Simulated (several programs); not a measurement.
# What each method gives for GeFBr (Janus 1T monolayer)

GeFBr as a Janus 1T monolayer, relaxed with r2SCAN in the unnamed code, was computed with several methods. The sheet's in-plane cell has a = 3.772 Å, b = 3.772 Å (γ = 120.0°), and its outermost atoms lie 2.48 Å apart along the normal. Around Ge lie 3 F at 2.30 Å and 3 Br at 2.78 Å; around F lie 3 Ge at 2.30 Å; around Br lie 3 Ge at 2.78 Å. Note: simulated data, non-magnetic, for a generated structure that need not be the stable one.

```
CELL_PARAMETERS angstrom
3.77213 0.00000 0.00000
-1.88606 3.26676 0.00000
0.00000 0.00000 28.62453
ATOMIC_POSITIONS crystal
Ge 0.00000 0.00000 0.32598
F 0.33333 0.66667 0.35191
Br 0.66667 0.33333 0.26537
```
Periodic in the plane only; c spans the vacuum.

Gaps and times are for a single point on this cell. Times are rough, from shared hosts (Arm Neoverse V1; Intel Xeon 6975P-C), and each method has its own mesh and cell size. PM6 (MOPAC), PM7 (MOPAC), GFN1-xTB (tblite), GFN2-xTB (tblite) treat a cluster of cells at its zone centre, which samples few k points: where these miss a band edge, the gap comes out too large for that reason alone. Gaps from k meshes are read at a limited set of points (mesh, symmetry points, PBE's band edges), so each method's own least gap may be somewhat smaller. xTB and the PM methods were fitted mostly to molecules, and can miss a solid's gap by electronvolts. Minimal bases can be far off for gaps. Times of the plane-wave rungs are withheld (a dash), since they come from other jobs, hosts and meshes; the meshes of hybrids and Hartree-Fock don't converge their gaps to the digits shown. GLLB-SC's gap includes the derivative discontinuity. d marks a direct gap, i an indirect one (no mark: not told apart).

```tsv
method	kind	gap (eV)	atoms computed	processor time
PM7 (MOPAC)	semi-empirical	8.28	cluster	–
PM6 (MOPAC)	semi-empirical	8.05	cluster	–
GFN1-xTB (tblite)	tight binding	2.65	cluster	–
GFN2-xTB (tblite)	tight binding	4.50	cluster	–
PBE/single zeta (GPAW)	small basis	2.64 i	3	–
light PBE (260 eV, its own mesh)	light plane-wave	3.12 i	3	4.6 s
LDA	semilocal	2.99 i	3	–
PBE	semilocal	3.07 i	3	–
GLLB-SC (GPAW)	model potential	5.18	3	–
r2SCAN	semilocal	3.42 i	3	–
PBE+SOC	semilocal	3.01 i	3	–
LC-ωPBE	hybrid	9.02 i	3	–
PBE0	hybrid	4.80 i	3	–
HSE06	hybrid	4.08 i	3	–
r2SCAN0	hybrid	5.04 i	3	–
HSE06+SOC	hybrid	4.01 i	3	–
```

Against HSE06 (4.08 eV) the nearest gap at the points sampled is that of HSE06+SOC (-0.07 eV) and the farthest that of LC-ωPBE (+4.94 eV). HSE06 is only a yardstick of convenience: for gaps this wide it usually falls short of measured ones, so a larger value can be the better one.

Only the rows marked +SOC include spin-orbit coupling.
